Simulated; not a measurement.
Method: DFT PBE, scalar-relativistic, plane waves, PAW. All cells share a 420 eV cutoff and Γ-centred k meshes spaced at most about 0.3 Å⁻¹ (about 0.25 or finer for metals, 2π included). No spin polarisation.

All energies are static (0 K, no zero-point motion).

Question: Order these relaxed structures of Hf2Br by energy, lowest first, with the energy over the lowest of them.
A.

```
CELL_PARAMETERS angstrom
3.35802 0.00000 0.00000
-1.67901 2.90813 0.00000
0.00000 0.00000 15.83351
ATOMIC_POSITIONS crystal
Hf 0.00000 0.00000 0.23433
Hf 0.33333 0.66667 0.08384
Hf 0.00000 0.00000 0.76567
Hf 0.66667 0.33333 0.91616
Br 0.66667 0.33333 0.35786
Br 0.33333 0.66667 0.64214
```

B.

```
CELL_PARAMETERS angstrom
3.37091 0.00000 0.00000
-1.68545 2.91929 0.00000
0.00000 0.00000 13.62054
ATOMIC_POSITIONS crystal
Hf 0.33333 0.66667 0.41783
Hf 0.33333 0.66667 0.08217
Hf 0.66667 0.33333 0.91783
Hf 0.66667 0.33333 0.58217
Br 0.00000 0.00000 0.25000
Br 0.00000 0.00000 0.75000
```

Answer: A (0 meV/atom), B (297 meV/atom). Forms: A P-3m1; B P6_3/mmc. Counting Br atoms around Hf (those within 1.25 times the shortest such distance or 1.15 times the sum of covalent radii, 1.27 where that leaves under three; a plus sign parts nearer from farther groups; the shortest distance is added where it exceeds 1.18 times the sum of covalent radii; a slash parts the counts of unlike sites): A has Hf 3/3+3 from 4.8 Å; B has Hf 3. Both come from invented guesses.

Spin–orbit coupling, which can matter for Hf, is left out. Cells relaxed within their symmetry can be saddle points. Some candidate types were left out of the draw beforehand, so a known form may be missing.
